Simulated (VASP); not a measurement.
# Bi₂Te₃: layer in an electric field

Bi₂Te₃, sheet, 10 atoms in the cell. PBEsol; PAW potentials Te, Bi_d (PBE set).

Vacuum (Å): 10; k-point spacing in the plane (1/Å): 0.25; In-plane mesh in multiples of three: yes; Starting cell: layer relaxed first with the same functional; Layers: 2; Field step (eV/Å): 0.1.

## Input

INCAR.step1:
```
ALGO = Normal
AMIN = 0.01
DIPOL = 0.5 0.5 0.5
EDIFF = 1E-7
EFIELD = -0.4
ENCUT = 320
GGA = PS
IDIPOL = 3
ISMEAR = 0
KPAR = 4
LASPH = True
LCHARG = False
LDIPOL = True
LREAL = False
LWAVE = False
NELM = 150
PREC = Accurate
SIGMA = 0.02
```

INCAR.step2, as INCAR.step1 but for:
```
- EFIELD = -0.4
+ EFIELD = -0.2
```

INCAR.step3 changes the same tag again: EFIELD = -0.1.

INCAR.step4, as INCAR.step3 but for:
```
- EFIELD = -0.1
```

INCAR.step5 to INCAR.step7 change the same tag again: EFIELD = 0.1, 0.2, 0.4.

KPOINTS:
```
Automatic mesh
0
Gamma
  9 9 1
  0 0 0
```

POSCAR:
```
Bi2Te3
1.0
    4.3483791600      0.0000000000      0.0000000000
    2.1741895800      3.7658068178      0.0000000000
    0.0000000000      0.0000000000     28.0547578494
Te Bi
6 4
Direct
    0.0000000000      0.0000000000      0.3119197752
    0.3333333333      0.3333333333      0.4456166610
    0.6666666667      0.6666666667      0.1782228892
    0.3333333333      0.6666666667      0.6880802248
    0.6666666666      1.0000000000      0.8217771108
    1.0000000000      1.3333333334      0.5543833390
    0.3333333333      0.3333333333      0.2395243730
    0.6666666667      0.6666666667      0.3843151772
    0.6666666666      1.0000000000      0.6156848228
    1.0000000000      1.3333333334      0.7604756270
```

Commands (each step's output is kept before the next begins):
```
cat potpaw_PBE.64/Te/POTCAR potpaw_PBE.64/Bi_d/POTCAR > POTCAR
cp INCAR.step1 INCAR
mpirun -np 4 vasp_std > vasp.out
rm WAVECAR CHG
cp INCAR.step2 INCAR
mpirun -np 4 vasp_std > vasp.out
rm WAVECAR CHG
cp INCAR.step3 INCAR
mpirun -np 4 vasp_std > vasp.out
rm WAVECAR CHG
cp INCAR.step4 INCAR
mpirun -np 4 vasp_std > vasp.out
rm WAVECAR CHG
cp INCAR.step5 INCAR
mpirun -np 4 vasp_std > vasp.out
rm WAVECAR CHG
cp INCAR.step6 INCAR
mpirun -np 4 vasp_std > vasp.out
rm WAVECAR CHG
cp INCAR.step7 INCAR
mpirun -np 4 vasp_std > vasp.out
```

## Result

- Polarisability along the normal (Å³ per cell): 26.08
- 4 pi alpha over area (Å): 20.01

Field series:

| EFIELD (eV/Å) | dipole along z (e Å, as printed) | gap on the mesh (eV) |
|---|---|---|
| -0.400 | -0.7248 | 0.460 |
| -0.200 | -0.3623 | 0.477 |
| -0.100 | -0.1811 | 0.482 |
| 0.000 | 0.0000 | 0.483 |
| 0.100 | 0.1811 | 0.482 |
| 0.200 | 0.3623 | 0.477 |
| 0.400 | 0.7249 | 0.460 |

Limits: In strong fields electrons can gather in the vacuum; the last points may hold such a state; spin-orbit coupling, left out here, moves the band edges of Bi compounds by some tenths of an eV; the ions are held, so this is the electronic part of the response; the two layers are stacked at a typed spacing and shift, which needn't be a natural stacking, and only the single layer was relaxed.

VASP 6.6.1 took 2154 s on 4 cores (Intel Xeon 6975P-C (Granite Rapids)), a shared host.
